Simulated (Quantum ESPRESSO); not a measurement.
The system is CuO.

```
Cu O
1.0
     3.42205    0.00000    0.00000
     0.00000    3.42205    0.00000
     0.00000    0.00000    4.26046
Cu O
2 2
Direct
  0.00000 0.50000 0.00000
  0.50000 0.00000 0.50000
  0.00000 0.00000 0.25000
  0.00000 0.00000 0.75000
```

Measurements of this composition are mostly on another form, of space group No. 15.

- Program: Quantum ESPRESSO 7.5
- Task: single point
- Functional: PBE
- Potentials or basis: SSSP 1.3 efficiency PBE
- Cutoff: 748 eV
- Density cutoff: 5987 eV
- k mesh: 8 × 8 × 6
- Occupations: fermi-dirac, width 0.05 eV
- Spin: no spin polarisation

On this cell: pressure -3.0 GPa; largest force under 0.003 eV/Å; band gap on the k mesh none (metal or under the smearing width).

The same run follows on a disturbed copy (atoms moved at random, drawn with an rms of 0.05 Å):

```
CELL_PARAMETERS angstrom
3.42205 0.00000 0.00000
0.00000 3.42205 0.00000
0.00000 0.00000 4.26046
ATOMIC_POSITIONS crystal
Cu 0.00418 0.49336 0.98239
Cu 0.50524 0.99072 0.50765
O 0.99230 0.99619 0.25335
O 0.99293 0.99792 0.74435
```

Problem. What changes?

Solution. The energy (extrapolated to zero smearing) moves by +14.3 meV/atom; pressure -2.6 GPa; largest force 0.725 eV/Å; band gap on the k mesh none (metal or under the smearing width).

Forces in eV/Å, atoms in the order of the input:
```
Cu  -0.178  0.136  0.612
Cu  -0.507  0.091 -0.445
O    0.313 -0.099 -0.647
O    0.372 -0.128  0.479
```

Stress tensor (GPa, compression positive):
```
-14.14   0.04   0.25
  0.04 -14.75   0.16
  0.25   0.16  21.10
```

Caveats: the run has no spin polarisation; semilocal functionals often make such compounds metallic where correlation or magnetic order opens a gap, which also shifts bond lengths.

Run times: of two timed runs behind this (PBE single point; inputs of 4 atoms), the shorter needed 47 s of wall time and the longer 2.4 min, on one thread of Arm Neoverse V2. Launch command of the longer: `OMP_NUM_THREADS=1 pw.x -in pw.in > pw.out`. The hosts were shared, so the times are rough.
